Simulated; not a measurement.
A plane-wave DFT run (scalar-relativistic PAW potentials unless the input names others): input and command.

```yaml
crystal:
  lattice:
    - [0.0, 3.5675218999, 3.5675218999]
    - [3.5675218999, 0.0, 3.5675218999]
    - [3.5675218999, 3.5675218999, 0.0]
  atoms:
    - { symbol: Mg, position: [0.0, 0.0, 0.0] }
    - { symbol: Te, position: [0.25, 0.25, 0.25] }
    - { symbol: Te, position: [0.75, 0.75, 0.75] }
basis:
  ecutwfc: 420
kpoints:
  mp_grid: { grid: [12, 12, 12] }
hamiltonian:
  xc: pbe
  hubbard: { sites: [{ species: Mg, l: f, u_eff: 30.0 }] }
scf:
  occupations: { method: gaussian, width: 0.1 }
  max_iter: 100
output:
  forces: true
  eigenvalues: true
  stress: true
```

```bash
dft run input.yaml --threads 1 --pin off --max-ram 2560MiB --backend cpu --events-out ev --progress --plain --runs-dir out
```

What is wrong with this input?

The program refuses it, because of a U on a shell that isn't there (hamiltonian.hubbard: not typed → {"sites": [{"species": "Mg", "l": "f", "u_eff": 30.0}]}). Without that key it is accepted.

Abridged log:
```
Error: inconsistent input (hamiltonian.hubbard.sites[].l, hamiltonian.hubbard.sites[].shell): the file of Mg doesn't list 4f, and it can't be added: PBE doesn't bind the shell 4f of the free atom, whose level lies at +1.07 eV. Type an atom or ion with it (hamiltonian.pseudopotentials.projection_atoms), take another file or name another shell
```